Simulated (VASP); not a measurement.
Wanted: the native input for a VASP 6.6.1 run.

```
Task                   : single point
Functional             : PBE
Potentials or basis    : VASP PAW PBE potentials, release 64 (Ce, O)
Cutoff                 : 520 eV
k mesh                 : 6 × 6 × 6
Occupations            : gaussian, width 0.05 eV
Spin                   : collinear spin, random start
Starting moments       : [-0.43, 0.0] μB
Hubbard terms          : Ce f U = 5 eV
Further INCAR settings : ALGO = Normal; EDIFF = 1e-07; NBANDS = 20
```

The structure of CeO lies in POSCAR:

```
CeO
1.0
    0.0000000000      2.6331826700      2.6331826700
    2.6331826700      0.0000000000      2.6331826700
    2.6331826700      2.6331826700      0.0000000000
Ce O
1 1
Direct
    0.0000000000      0.0000000000      0.0000000000
    0.2500000000      0.2500000000      0.2500000000
```

The cell comes from a database or a generator and needn't be the stable form of this composition.

These files were run (other wordings do the same):

INCAR

```
PREC     = Accurate       # precision mode
ENCUT    = 520            # plane-wave cutoff, eV
EDIFF    = 1E-7           # SCF threshold, eV
ISMEAR   = 0              # smearing method
SIGMA    = 0.05           # smearing width, eV
LREAL    = F              # projectors in reciprocal space
LASPH    = T              # aspherical terms in the spheres
NELM     = 100            # most SCF steps
ALGO     = Normal         # electronic algorithm
ISIF     = 2              # what is computed and relaxed
LWAVE    = F              # write WAVECAR
LCHARG   = T              # write CHGCAR
ISPIN    = 2              # spin polarisation
MAGMOM   = -0.43 0        # initial moments
LORBIT   = 11             # projections on sites
LMAXMIX  = 6              # l up to which the mixer works
LDAU     = T              # DFT+U
LDAUTYPE = 2            
LDAUL    = 3 -1           # shell
LDAUU    = 5 0            # U, eV
LDAUJ    = 0 0          
LDAUPRINT= 1            
GGA      = PE             # functional
LELF     = T              # ELF
LVHAR    = T            
NBANDS   = 20             # bands
```

KPOINTS

```
Automatic mesh
0
Gamma
  6 6 6
```

Potentials or basis: VASP PAW PBE potentials, release 64 (Ce, O).

Command:

```bash
$ cat potpaw_PBE.64/Ce/POTCAR potpaw_PBE.64/O/POTCAR > POTCAR
$ mpirun -np 1 vasp_std > vasp.out
```

Results of the run:

```
Pressure                                              : 24.2 GPa
Band gap on the k mesh                                : none (metal or under the smearing width)
Net moment                                            : -1.77 μB per cell
Site moments                                          : Ce -1.27; O +0.02 μB
Valence electrons inside the program's atomic spheres : Ce 9.88; O 5.07
```

Caveat: the magnetic or orbital state may not be the lowest; spin-orbit coupling is left out, which moves the levels of the heavy elements.

Wall time 53 s on 1 thread of Intel(R) Xeon(R) 6975P-C (Granite Rapids), on a shared host, peak memory 0.2 GiB.
